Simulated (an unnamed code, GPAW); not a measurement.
# pentane-1,5-diamine between two Cu chains: relaxation, then transmission at several levels, part 2 of 3

Aim: the conductance of pentane-1,5-diamine between two Cu chains after relaxation, and whether geometry, basis or functional moves it most.

GPAW 26.7.0 and the unnamed code; unnamed-code plane waves; relaxation of the junction with the lead ends held; PAW set soft_1 (the session's first sound run).

So far. Step 2 (Relaxation): The relaxation lowered the energy of the cell by 1.69 eV.

## 3. Plane waves, PBE (continued)

Valence density in the cb plane at fractional x = 0.485, with atoms of Cu and N and H and C within 0.2 Å of it. It is the smooth field of the valence electrons, not physical close to the nuclei.

Ten steps, logarithmic in the rise over the least value, from '0' (0 e/Å³) to '9' (33 e/Å³), each cell a mean:
```
00000000000000000000000000000000000000000000
00000000000000000000000000000000000000000000
00000000000000000000000000000000000000000000
00000000000000000000000000000000000000000000
00000000000000000000000000000000000000000000
00000000000000000000000000000000000000000000
00000000000000000000000000000000000000000000
00000000000000000000000000000000000000000000
01210000121000012100000000000000000000000000
12210001222100123210000122100000001110000111
22321112232111223221111355310000014652113563
33333333333333333334432466310000027995125996
43233333323333332345542233200000026884114885
31123432112333211234431111000000012331111332
20012332001233200124320000000000000000000000
10001321000133100012210000000000000000000000
00000110000011000000000000000000000000000000
00000000000000000000000000000000000000000000
00000000000000000000000000000000000000000000
00000000000000000000000000000000000000000000
00000000000000000000000000000000000000000000
00000000000000000000000000000000000000000000
00000000000000000000000000000000000000000000
00000000000000000000000000000000000000000000
```
Columns run along c (16.0 Å, from fractional 0.41 to 0.86 of the cell), rows up along b (10.5 Å). Atoms in or near the plane, at fractional coordinates: H at (0.46, 0.35), C at (0.46, 0.46), H at (0.54, 0.36), C at (0.54, 0.46), N at (0.61, 0.46), H at (0.61, 0.37), Cu at (0.77, 0.50), Cu at (0.84, 0.50).

Electrostatic potential energy in the cb plane at fractional x = 0.485, with atoms of Cu and N and H and C within 0.2 Å of it. With pseudopotentials it is smooth inside the atoms' cores, unlike the true potential.

Ten even steps from '0' (-43 eV) to '9' (2 eV), each cell a mean:
```
99999999999999999999999999999999999999999999
99999999999999999999999999999999999999999999
99999999999999999999999999999999999999999999
99999999999999999999999999999999999999999999
99999999999999999999999999999999999999999999
99999999999999999999999999999999999999999999
99999999999999999999999999999999999999999999
98889999888999988899999999999999999999999999
86589998758999875789999999999999999999999999
86588998767899875789998766899999998789999878
74468887536888753578887301589999973115885113
52045335314533530342377200389999950001771000
35451003556200354510038533699999961002872001
58873005887300588730058888999999986447997446
78887348898734788872279999999999999999999999
88987138999723899873389999999999999999999999
89998788999877899988889999999999999999999999
99999999999999999999999999999999999999999999
99999999999999999999999999999999999999999999
99999999999999999999999999999999999999999999
99999999999999999999999999999999999999999999
99999999999999999999999999999999999999999999
99999999999999999999999999999999999999999999
99999999999999999999999999999999999999999999
```
Columns run along c (16.0 Å, from fractional 0.41 to 0.86 of the cell; values clipped at the 3rd and 97th percentile), rows up along b (10.5 Å). Atoms in or near the plane, at fractional coordinates: H at (0.46, 0.35), C at (0.46, 0.46), H at (0.54, 0.36), C at (0.54, 0.46), N at (0.61, 0.46), H at (0.61, 0.37), Cu at (0.77, 0.50), Cu at (0.84, 0.50).

ELF in the cb plane at fractional x = 0.485, with atoms of Cu and N and H and C within 0.2 Å of it. It is the smooth field of the valence electrons, not physical close to the nuclei.

Values in units of 1e-1, 13 rows by 16 columns, each cell a mean:
```
0.0 0.0 0.0 0.0 0.0 0.0 0.0 0.0 0.0 0.0 0.0 0.0 0.0 0.0 0.0 0.0
0.0 0.0 0.0 0.0 0.0 0.0 0.0 0.0 0.1 0.2 0.2 0.1 0.0 0.0 0.0 0.0
0.7 0.3 0.3 2.3 0.1 0.6 0.5 0.1 0.5 0.8 1.0 0.7 0.2 0.1 0.1 0.2
7.0 3.6 2.6 8.7 1.0 5.5 5.4 0.2 1.4 2.0 2.3 1.7 1.0 0.9 0.9 0.9
9.5 5.7 4.1 9.8 2.1 7.8 8.0 0.4 2.0 2.4 2.9 2.3 2.2 2.1 2.3 1.9
7.1 5.3 4.2 7.7 3.3 6.5 6.0 3.2 1.7 1.7 2.9 2.5 1.8 1.9 2.2 1.8
6.6 7.4 6.3 6.9 5.5 7.5 6.9 6.7 2.2 1.7 2.7 2.2 2.3 2.5 1.9 3.1
4.2 5.9 6.7 3.3 7.1 5.0 5.2 7.6 2.3 2.0 1.6 1.4 1.7 1.7 2.4 1.8
3.2 7.3 9.2 2.0 9.8 5.5 4.9 9.0 0.9 1.3 0.5 0.6 1.5 1.7 2.2 1.9
0.9 5.7 7.4 0.7 8.6 4.0 1.7 4.1 0.2 0.3 0.1 0.1 0.6 0.7 0.8 0.7
0.0 1.3 1.9 0.1 2.3 0.7 0.1 0.1 0.0 0.1 0.0 0.0 0.1 0.1 0.1 0.1
0.0 0.0 0.0 0.0 0.0 0.0 0.0 0.0 0.0 0.0 0.0 0.0 0.0 0.0 0.0 0.0
0.0 0.0 0.0 0.0 0.0 0.0 0.0 0.0 0.0 0.0 0.0 0.0 0.0 0.0 0.0 0.0
```
Columns run along c (16.0 Å, from fractional 0.41 to 0.86 of the cell), rows up along b (10.5 Å). Atoms in or near the plane, at fractional coordinates: H at (0.46, 0.35), C at (0.46, 0.46), H at (0.54, 0.36), C at (0.54, 0.46), N at (0.61, 0.46), H at (0.61, 0.37), Cu at (0.77, 0.50), Cu at (0.84, 0.50).

The largest of the program's own error estimates on the conductance is 26 %. T at the Fermi level is 8.1e-5; the potential still steps by 53.8 meV from one lead period to the next, more than the program accepts for a lead, so the cell is too short for a firm reference, and the program's own error estimates apply.

## 4. GPAW, dzp

The script solves lead and junction separately, takes H and S in the orbital basis, and joins semi-infinite leads through their self-energies; the dzp basis is the working standard.

This step: GPAW LCAO, PAW setups; Landauer transmission from Green's functions with principal layers (ASE), zero bias (GPAW 26.7.0).

Input file run.py:

```python
import json
import numpy as np
from ase import Atoms
from ase.transport.calculators import TransportCalculator
from gpaw import GPAW, FermiDirac
from gpaw.lcao.tools import get_lcao_hamiltonian
from scipy.linalg import eigh

# The junction with lead layers at both ends, along the third cell vector
device = Atoms(
    ['Cu', 'Cu', 'Cu', 'Cu', 'Cu', 'Cu', 'N', 'H', 'H', 'H', 'H', 'C', 'H', 'C', 'H', 'H', 'C', 'H', 'H', 'C', 'H', 'H', 'C', 'H', 'N', 'H', 'H', 'Cu', 'Cu', 'Cu', 'Cu', 'Cu', 'Cu'],
    positions=[
        [6.05447, 5.23314, 1.15000],
        [6.05447, 5.23314, 3.45000],
        [6.05447, 5.23314, 5.75000],
        [6.05447, 5.23314, 8.05000],
        [7.09209, 6.11066, 9.93872],
        [6.39209, 5.42905, 11.99576],
        [5.78031, 4.80813, 13.80441],
        [5.92886, 3.79298, 13.80860],
        [4.76208, 4.93411, 13.80833],
        [7.43790, 5.23684, 15.01609],
        [6.18557, 6.47683, 15.00896],
        [6.35102, 5.39174, 15.05176],
        [5.91914, 3.71329, 16.34482],
        [5.76191, 4.80526, 16.34077],
        [4.66954, 4.95997, 16.34053],
        [7.44870, 5.24593, 17.62847],
        [6.35816, 5.40712, 17.62260],
        [6.21039, 6.49964, 17.61583],
        [5.89415, 3.72616, 18.90885],
        [5.74960, 4.81997, 18.90543],
        [4.65908, 4.98739, 18.89979],
        [7.42368, 5.23311, 20.23823],
        [6.33987, 5.40700, 20.19381],
        [6.19331, 6.49528, 20.22641],
        [5.75004, 4.84429, 21.44202],
        [4.73498, 4.99369, 21.43260],
        [5.87525, 3.82585, 21.44497],
        [6.36367, 5.46330, 23.25154],
        [7.05833, 6.14856, 25.30878],
        [6.05447, 5.23314, 27.19558],
        [6.05447, 5.23314, 29.49558],
        [6.05447, 5.23314, 31.79558],
        [6.05447, 5.23314, 34.09558]],
    cell=[[12.10894, 0.0, 0.0], [0.0, 10.46629, 0.0], [0.0, 0.0, 35.24558]],
    pbc=True)

# One principal layer of the lead: the first 3 atoms of the device
lead = Atoms(
    ['Cu', 'Cu', 'Cu'],
    positions=[
        [6.05447, 5.23314, 1.15000],
        [6.05447, 5.23314, 3.45000],
        [6.05447, 5.23314, 5.75000]],
    cell=[[12.10894, 0.0, 0.0], [0.0, 10.46629, 0.0], [0.0, 0.0, 6.9]],
    pbc=True)

settings = dict(mode='lcao', basis='dzp', xc='PBE', h=0.18,
                occupations=FermiDirac(0.1), maxiter=250,
                mixer=dict(beta=0.1, nmaxold=8, weight=100.0),
                convergence=dict(density=0.0001))
energies = np.arange(-2, 2 + 1e-9, 0.025)
eta = 0.0001
n1, n2 = 1, 1
# k and -k transmit alike, so half of the mesh across the current serves
mesh = [(i, j) for i in range(n1) for j in range(n2) if (i, j) <= (-i % n1, -j % n2)]
weights = np.array([1 if (i, j) == (-i % n1, -j % n2) else 2 for i, j in mesh]) / (n1 * n2)

# [... helper functions left out ...]
fermi_lead = ground_state(lead, (1, 1, 16), 'lead.txt')
fermi_device = ground_state(device, (1, 1, 2), 'device.txt')
# [... loop over the mesh left out, but for ...]
        # Shift the lead onto the potential of the device's first layer
        shift = ((H[:, 0, 0] - H0[:, 0, 0]) / S0[0, 0]).real.mean()
# [...]
kT = 8.617333e-5 * 300
bias = [0.1, 0.2, 0.5, 1.0, 1.5, 2.0]
# [... integrals and printing left out ...]
```

Run with:

```console
> OMP_NUM_THREADS=1 OPENBLAS_NUM_THREADS=1 python run.py
```

This step gave:

```yaml
conductance: 1.05e-4 G₀
largest_coupling_past_the_next_principal_layer: 4.59e-5 eV
largest_misfit_of_the_first_principal_layer: 0.1067 eV
shift_that_aligns_the_lead: -0.05186 eV
basis_functions_of_the_junction: 341
basis_functions_of_a_principal_layer: 45
transmission_at_the_fermi_level_one_spin: 1.04e-4
```

One spin. Table of transmission, zone mean by energy, zero at the Fermi level:

energy (eV), log10 transmission, zone mean and a bar from the least value:
```
   -2.000       -3.2 ############
   -1.800       -4.3 ##
   -1.600       -3.3 ############
   -1.400       -2.5 ####################
   -1.350       -2.3 #####################
   -1.200       -3.4 ###########
   -1.000       -3.9 ######
   -0.800       -4.5 
   -0.600       -4.3 #
   -0.400       -4.1 ####
   -0.200       -3.8 ######
    0.000       -4.0 #####
    0.200       -4.0 #####
    0.400       -3.9 #####
    0.600       -3.8 ######
    0.800       -3.7 ########
    1.000       -3.4 ##########
    1.200       -3.1 #############
    1.400       -2.7 ##################
    1.600       -2.1 ########################
    1.800       -1.5 #############################
    1.875       -1.5 ##############################
    2.000       -1.7 ############################
```

Not self-consistent under bias; the bias window is split evenly. The current through one cell, from the zero-bias transmission by bias:

```
bias (V)  current through one cell, from the zero-bias transmission (nA)
   0.100                                                           0.819
   0.200                                                            1.66
   0.500                                                            4.33
   1.000                                                            8.27
   1.500                                                            12.4
   2.000                                                            18.8
```

The transmission of the three most open eigenchannels by energy, zero at the Fermi level:

| energy (eV) | channel 1 | channel 2 | channel 3 |
| --- | --- | --- | --- |
| -2.000 | 5.6e-4 | 0 | 0 |
| -1.900 | 1.2e-4 | 0 | 0 |
| -1.800 | 5.6e-5 | 0 | 0 |
| -1.700 | 0.00141 | 2.9e-5 | 1.1e-8 |
| -1.600 | 5.0e-4 | 4.5e-5 | 2.2e-6 |
| -1.500 | 8.4e-4 | 9.8e-7 | 2.1e-8 |
| -1.400 | 0.00336 | 1.0e-7 | 6.8e-10 |
| -1.300 | 0.00308 | 1.2e-7 | 5.1e-9 |
| -1.200 | 3.9e-4 | 7.9e-7 | 2.0e-8 |
| -1.100 | 5.2e-4 | 4.6e-8 | 1.2e-9 |
| -1.000 | 1.3e-4 | 3.2e-7 | 7.7e-9 |
| -0.900 | 3.4e-5 | 1.2e-7 | 1.0e-8 |
| -0.800 | 3.5e-5 | 3.5e-7 | 8.3e-9 |
| -0.700 | 4.8e-5 | 1.5e-7 | 1.3e-8 |
| -0.600 | 4.9e-5 | 2.4e-8 | 8.9e-10 |
| -0.500 | 6.3e-5 | 2.1e-9 | 7.7e-11 |
| -0.400 | 8.8e-5 | 5.6e-10 | 2.2e-11 |
| -0.300 | 1.2e-4 | 2.4e-10 | 8.9e-11 |
| -0.200 | 1.5e-4 | 2.8e-10 | 1.0e-11 |
| -0.100 | 1.1e-4 | 0 | 0 |
| 0.000 | 1.0e-4 | 0 | 0 |
| 0.100 | 1.0e-4 | 0 | 0 |
| 0.200 | 1.1e-4 | 0 | 0 |
| 0.300 | 1.1e-4 | 0 | 0 |
| 0.400 | 1.2e-4 | 0 | 0 |
| 0.500 | 1.3e-4 | 0 | 0 |
| 0.600 | 1.5e-4 | 0 | 0 |
| 0.700 | 1.8e-4 | 0 | 0 |
| 0.800 | 2.2e-4 | 0 | 0 |
| 0.900 | 2.8e-4 | 0 | 0 |
| 1.000 | 3.7e-4 | 0 | 0 |
| 1.100 | 5.1e-4 | 0 | 0 |
| 1.200 | 7.4e-4 | 0 | 0 |
| 1.300 | 0.00117 | 0 | 0 |
| 1.400 | 0.00199 | 0 | 0 |
| 1.500 | 0.00372 | 0 | 0 |
| 1.600 | 0.00760 | 0 | 0 |
| 1.700 | 0.0161 | 0 | 0 |
| 1.800 | 0.0288 | 0 | 0 |
| 1.900 | 0.0314 | 0 | 0 |
| 2.000 | 0.0186 | 0 | 0 |

Couplings past the next layer reach 4.6e-5 eV, small enough to drop; the matrix elements of the cell's first layer differ from the bulk lead's by up to 0.11 eV. That layer keeps its own values in the calculation, and only beyond it is the lead taken as perfect. The Fermi levels of lead and junction count from different zeros of potential, one for each periodic cell; with both set to zero, the small remaining shift is what aligns them. By hand: G = 1.05e-4 × 77.48 μS = 0.00816 μS, a resistance of 1.2e5 kΩ; at 0.1 V a linear junction would pass 8.2e-4 μA, and the integral over the bias window gives 8.2e-4 μA.

## 5. Single-zeta polarised basis

One radial function a shell plus polarisation makes the matrices smaller; the question is what that costs.

Edit run.py of step 4 so:

```diff
@@ -58,3 +58,3 @@
 
-settings = dict(mode='lcao', basis='dzp', xc='PBE', h=0.18,
+settings = dict(mode='lcao', basis='szp(dzp)', xc='PBE', h=0.18,
                 occupations=FermiDirac(0.1), maxiter=250,
```

This step gave:

| Property | Result |
| --- | --- |
| conductance | 1.80e-4 G₀ |
| largest coupling past the next principal layer | 4.61e-5 eV |
| largest misfit of the first principal layer | 0.1047 eV |
| shift that aligns the lead | -0.05228 eV |
| basis functions of the junction | 227 |
| basis functions of a principal layer | 27 |
| transmission at the Fermi level (one spin) | 1.78e-4 |

The conductance, 1.8e-4 G₀, lies 71 % above that of the dzp run.

## 6. GPAW, sz: basis = "sz(dzp)"

The minimal basis is the cheapest rung: no second zeta and no polarisation.

Edit run.py of step 5 so:

```diff
@@ -58,3 +58,3 @@
 
-settings = dict(mode='lcao', basis='szp(dzp)', xc='PBE', h=0.18,
+settings = dict(mode='lcao', basis='sz(dzp)', xc='PBE', h=0.18,
                 occupations=FermiDirac(0.1), maxiter=250,
```

Numbers from this step:

| Item | Value |
| --- | --- |
| conductance | 2.35e-4 G₀ |
| largest coupling past the next principal layer | 4.64e-5 eV |
| largest misfit of the first principal layer | 0.07671 eV |
| shift that aligns the lead | -0.05468 eV |
| basis functions of the junction | 114 |
| basis functions of a principal layer | 18 |
| transmission at the Fermi level (one spin) | 2.30e-4 |

The conductance, 2.4e-4 G₀, lies 123 % above that of the dzp run.

## 7. revPBE in the dzp basis: xc = "revPBE"

Back in the dzp basis, the functional changes from PBE to revPBE, to set the spread between functionals beside that between bases.

Edit run.py of step 6 so:

```diff
@@ -58,3 +58,3 @@
 
-settings = dict(mode='lcao', basis='sz(dzp)', xc='PBE', h=0.18,
+settings = dict(mode='lcao', basis='dzp', xc='revPBE', h=0.18,
                 occupations=FermiDirac(0.1), maxiter=250,
```

Numbers from this step:

```yaml
conductance: 1.03e-4 G₀
largest_coupling_past_the_next_principal_layer: 4.95e-5 eV
largest_misfit_of_the_first_principal_layer: 0.1114 eV
shift_that_aligns_the_lead: -0.05394 eV
basis_functions_of_the_junction: 341
basis_functions_of_a_principal_layer: 45
transmission_at_the_fermi_level_one_spin: 1.03e-4
```

The conductance, 1.0e-4 G₀, lies 1.8 % below that of the dzp run.

## 8. The structure as built: geometry = "as built"

The dzp basis with PBE on the structure as first built shows what the relaxation was worth.

Edit run.py of step 7 so:

```diff
@@ -16,27 +16,27 @@
         [6.05447, 5.23314, 8.05000],
-        [7.09209, 6.11066, 9.93872],
-        [6.39209, 5.42905, 11.99576],
-        [5.78031, 4.80813, 13.80441],
-        [5.92886, 3.79298, 13.80860],
-        [4.76208, 4.93411, 13.80833],
-        [7.43790, 5.23684, 15.01609],
-        [6.18557, 6.47683, 15.00896],
-        [6.35102, 5.39174, 15.05176],
-        [5.91914, 3.71329, 16.34482],
-        [5.76191, 4.80526, 16.34077],
-        [4.66954, 4.95997, 16.34053],
-        [7.44870, 5.24593, 17.62847],
-        [6.35816, 5.40712, 17.62260],
-        [6.21039, 6.49964, 17.61583],
-        [5.89415, 3.72616, 18.90885],
-        [5.74960, 4.81997, 18.90543],
-        [4.65908, 4.98739, 18.89979],
-        [7.42368, 5.23311, 20.23823],
-        [6.33987, 5.40700, 20.19381],
-        [6.19331, 6.49528, 20.22641],
-        [5.75004, 4.84429, 21.44202],
-        [4.73498, 4.99369, 21.43260],
-        [5.87525, 3.82585, 21.44497],
-        [6.36367, 5.46330, 23.25154],
-        [7.05833, 6.14856, 25.30878],
+        [6.05447, 5.23314, 10.35000],
+        [6.05447, 5.23314, 12.65000],
+        [5.60743, 4.73081, 14.50168],
+        [5.36485, 3.74065, 14.50985],
+        [4.75735, 5.22741, 14.76705],
+        [7.55667, 4.44653, 15.19576],
+        [6.89087, 6.05570, 15.48164],
+        [6.65021, 4.98713, 15.48886],
+        [5.95883, 3.48447, 16.88160],
+        [6.20403, 4.55403, 16.88505],
+        [5.29120, 5.09356, 17.16745],
+        [8.20939, 4.28382, 17.64319],
+        [7.29597, 4.82276, 17.92292],
+        [7.54035, 5.89200, 17.93007],
+        [6.60984, 3.31887, 19.31192],
+        [6.85346, 4.38884, 19.32203],
+        [5.93705, 4.92575, 19.59814],
+        [8.85894, 4.11922, 20.09642],
+        [7.94388, 4.66252, 20.35654],
+        [8.18420, 5.73089, 20.37678],
+        [7.49718, 4.25104, 21.68181],
+        [7.30538, 3.25000, 21.68519],
+        [8.24949, 4.39925, 22.35339],
+        [6.05447, 5.23314, 22.59558],
+        [6.05447, 5.23314, 24.89558],
         [6.05447, 5.23314, 27.19558],
@@ -58,3 +58,3 @@
 
-settings = dict(mode='lcao', basis='dzp', xc='revPBE', h=0.18,
+settings = dict(mode='lcao', basis='dzp', xc='PBE', h=0.18,
                 occupations=FermiDirac(0.1), maxiter=250,
```

This step gave:

```
conductance                                    : 3.76e-5 G₀
largest coupling past the next principal layer : 4.59e-5 eV
largest misfit of the first principal layer    : 0.04288 eV
shift that aligns the lead                     : -0.03081 eV
transmission at the Fermi level (one spin)     : 3.76e-5
```

The conductance, 3.8e-5 G₀, lies 64 % below that of the dzp run.

(Part 2 of 3 ends here.)

[Logs are printed without paths, hosts, clocks, repeated set-up lines and the standing remarks that a program may print on its own settings, such as how far it seeks lower states.]

[Hosts, paths, dates, database ids (printed as entryN), source tags and the programs' standing remarks are cut or masked in the printed files.]
